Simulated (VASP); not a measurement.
Set up this calculation in VASP 6.6.1, as the native input.

| Quantity | Value |
| --- | --- |
| Task | single point |
| Functional | PBE |
| Potentials or basis | VASP PAW PBE potentials, release 64 (Th, Ru_pv) |
| Cutoff | 520 eV |
| k mesh | 6 × 6 × 6 |
| Occupations | gaussian, width 0.05 eV |
| Spin | no spin polarisation |
| Dipole correction | no |
| Further INCAR settings | ALGO = Normal; EDIFF = 1e-07; NBANDS = 49 |

The structure of ThRu2 lies in POSCAR:

```
ThRu2
1.0
    0.0000000000      3.8260012757      3.8260012757
    3.8260012757      0.0000000000      3.8260012757
    3.8260012757      3.8260012757      0.0000000000
Th Ru
2 4
Direct
    0.7500000000      0.7500000000      0.7500000000
    0.5000000000      0.5000000000      0.5000000000
    0.1250000000      0.1250000000      0.1250000000
    0.6250000000      0.1250000000      0.1250000000
    0.1250000000      0.6250000000      0.1250000000
    0.1250000000      0.1250000000      0.6250000000
```

The cell comes from a database or a generator and needn't be the stable form of this composition.

The input as run:

INCAR

```
SYSTEM = ThRu2
  PREC = Accurate
  ENCUT = 520
  EDIFF = 1E-7
  ISMEAR = 0
  SIGMA = 0.05
  LREAL = .False.
  LASPH = .True.
  NELM = 60
  ALGO = Normal
  ISIF = 2
  LWAVE = .False.
  LCHARG = .False.
  GGA = PE
  NBANDS = 49
```

KPOINTS

```
Automatic mesh
0
Gamma
  6 6 6
  0 0 0
```

Potentials or basis: VASP PAW PBE potentials, release 64 (Th, Ru_pv).

Launch:

```console
$ cat potpaw_PBE.64/Th/POTCAR potpaw_PBE.64/Ru_pv/POTCAR > POTCAR
$ mpirun -np 1 vasp_std > vasp.out
```

Results of the run:

```json
{"Pressure": "1.2 GPa", "Band gap on the k mesh": "none (metal or under the smearing width)"}
```

Caveat: spin-orbit coupling is left out, which moves the levels of the heavy elements.

It took 3.9 min on 1 thread of Intel(R) Xeon(R) Platinum 8259CL CPU @ 2.50GHz (Skylake/Cascade Lake) (shared host), peak memory 0.29 GiB.
